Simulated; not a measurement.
Computed with an electronic-structure code, DFT PBE, scalar-relativistic, plane waves, PAW. All cells share a 420 eV cutoff and Γ-centred k meshes spaced at most about 0.3 Å⁻¹ (about 0.25 or finer for metals, 2π included). No spin polarisation.

Each guess is relaxed in cell and atoms at zero pressure, on a coarse mesh first where it starts far from rest and then on a converged one. The steps can't lower the symmetry of the start, but it can rise. Energies are static (0 K, no zero-point motion).

Two unrelaxed guesses for CaTl2Ge2:

A.

```
Ca Tl Ge
1.0
     4.78698    0.00000    0.00000
    -2.39349    4.14564    0.00000
     0.00000    0.00000    8.09649
Ca Tl Ge
1 2 2
Direct
  0.00000 0.00000 0.00000
  0.33333 0.66667 0.62740
  0.66667 0.33333 0.37260
  0.33333 0.66667 0.26410
  0.66667 0.33333 0.73590
```

B.

```
Ca Tl Ge
1.0
    -2.31629    2.31629    5.55385
     2.31629   -2.31629    5.55385
     2.31629    2.31629   -5.55385
Ca Tl Ge
1 2 2
Direct
  0.00000 0.00000 0.00000
  0.62962 0.62962 0.00000
  0.37038 0.37038 0.00000
  0.75000 0.25000 0.50000
  0.25000 0.75000 0.50000
```

Question: Do they relax into the same structure? If not, which is lower?

Answer: No. A ends lower, by 151 meV/atom. A: P-3m1 at 32.1 Å³/atom → P-3m1 at 27.4 Å³/atom; B: I4/mmm at 23.8 Å³/atom → I4/mmm at 28.1 Å³/atom. Counting Ge atoms around Ca and Tl (those within 1.25 times the shortest such distance or 1.15 times the sum of covalent radii; a plus sign parts nearer from farther groups; the shortest distance is added where it is long for a bond), the end of A has Ca 6, Tl 3+1 and the end of B has Ca 8 from 3.7 Å, Tl 4. End of A. Conventional cell: a = 4.669 Å, c = 7.270 Å. Ca is surrounded by 6 Ge at 3.13 Å and 6 Tl at 3.70 Å; around Tl lie 3 Ge at 2.86 Å, 1 Ge at 3.15 Å, 3 Tl at 3.48 Å and 3 Ca at 3.70 Å; around Ge lie 3 Tl at 2.86 Å, 3 Ca at 3.13 Å and 1 Tl at 3.15 Å. End of B. Conventional cell: a = 5.246 Å, c = 10.227 Å. Ca has 8 Ge at 3.66 Å, 2 Tl at 3.67 Å and 8 Tl at 3.98 Å; Tl is surrounded by 4 Ge at 2.85 Å, 1 Tl at 2.89 Å, 1 Ca at 3.67 Å and 4 Ca at 3.98 Å; around Ge lie 4 Tl at 2.85 Å, 4 Ca at 3.66 Å and 4 Ge at 3.71 Å.

Ends held by symmetry can be saddle points. Neither end is the lowest form computed: that has space group I4/mmm (No. 139) and lies 1 meV/atom below the better end. These runs have no spin–orbit coupling, which can matter for Tl. Some candidate types were left out of the draw beforehand, so a known form may be missing.
